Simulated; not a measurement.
**NiTe2: how the settings move a single-point run**

How sensitive is a single-point run of NiTe2 to its settings? A reference run comes first, then one run with altered input. The cell is built on a prototype (CdI2 type) and needn't be the phase found in nature.

Program: an electronic-structure code. Level of theory: reference: DFT, PBE, plane waves, PAW. These are calculated values, not measurements.

3 further runs of the same task are left out: 1 for a known fault of the program, 2 that didn't finish.

## Step 1: The structure to begin with

Symmetry: P-3m1, No. 164, trigonal system. Conventional cell: a = 3.844 Å, b = 3.844 Å, c = 5.313 Å, α = 90.00°, β = 90.00°, γ = 120.00°. Ni (site symmetry -3m) is surrounded by 6 Te at 2.57 Å. Around Te (site symmetry 3m) lie 3 Ni at 2.57 Å.

As a file:

```cif
data_structure
_symmetry_space_group_name_H-M 'P-3m1'
_symmetry_Int_Tables_number 164
_cell_length_a 3.8441
_cell_length_b 3.8441
_cell_length_c 5.3129
_cell_angle_alpha 90.000
_cell_angle_beta 90.000
_cell_angle_gamma 120.000
_cell_volume 67.99
loop_
_atom_site_label
_atom_site_type_symbol
_atom_site_symmetry_multiplicity
_atom_site_Wyckoff_symbol
_atom_site_fract_x
_atom_site_fract_y
_atom_site_fract_z
_atom_site_occupancy
Ni1 Ni 1 a 0.00000 0.00000 0.00000 1
Te1 Te 2 d 0.33333 0.66667 0.24526 1
```

## Step 2: Reference

File input.yaml:

```yaml
crystal:
  lattice:
    - [3.8441491714, 0.0, 0.0]
    - [-1.9220745857, 3.3291308383, 0.0]
    - [0.0, 0.0, 5.3128833827]
  atoms:
    - { symbol: Ni, position: [0.0, 0.0, 0.0] }
    - { symbol: Te, position: [0.3333333333, 0.6666666667, 0.245261659] }
    - { symbol: Te, position: [0.6666666667, 0.3333333333, 0.754738341] }
kpoints:
  mp_grid: { grid: [6, 6, 4] }
hamiltonian:
  xc: pbe
scf:
  occupations: { method: fermi_dirac, width: 0.02 }
  n_extra_bands: 4
output:
  forces: true
  stress: true
  eigenvalues: true
  write_density: true
  write_potential: true
  elf: true
  volumetric_format: npy
```

Command:

```
> dft run input.yaml --threads 4 --pin off --max-ram 3686MiB --backend cpu --events-out ev --progress --plain --runs-dir out
```

## Step 3: Changing settings: ecutwfc 350

input.yaml: that of step 2 with these lines changed.

```diff
@@ -20,5 +20,3 @@
   eigenvalues: true
-  write_density: true
-  write_potential: true
-  elf: true
-  volumetric_format: npy
+basis:
+  ecutwfc: 350
```

Before running it: what results should come out? Wanted: for each run, ending; energy change; pressure; gap; force.

As calculated:

```
           run     ending  energy change  pressure (GPa)  gap (eV)  force (eV/Å)  cycles   time
     reference  converged              0             2.1      0.00          0.18       7  7.9 s
1: ecutwfc 350  converged  +7.1 meV/atom             2.2      0.00          0.19       8    6 s
```

Times don't compare one to one where runs were asked for different outputs or read a saved state (see the inputs); cycles may leave out searches for a lower state.

Residual by cycle in the longest SCF loop of each run; runs are numbered as in the table. The quantity is the density residual dr2, in eV.

```
cycle  reference    run 1
    1    0.00576  0.00552
    2    0.00176    0.024
    3     5.1e-4  0.00199
    4     2.4e-4  0.00377
    5     1.6e-5   2.4e-4
    6     2.9e-7   9.0e-6
    7     4.4e-8   8.8e-7
    8          -   6.3e-8
```

**Reading.** Changing the cutoff moves the energy by +7.1 meV/atom. The log warns that the cutoff is under what these potentials recommend, so the shift is basis error. Run 1 ran under the cutoff that the potentials recommend, as the log warns, so basis error is mixed into its values. The reference leaves spin out although Ni can carry a moment, so its state need not be the lowest.

Cost: 3 timed runs behind this (inputs of 3 atoms; 1 unconverged or failed) lasted 6 to 66 s of wall time each, on 4 threads (processor not recorded). Of these: PBE single point, 7.9 s. The program was a development build.
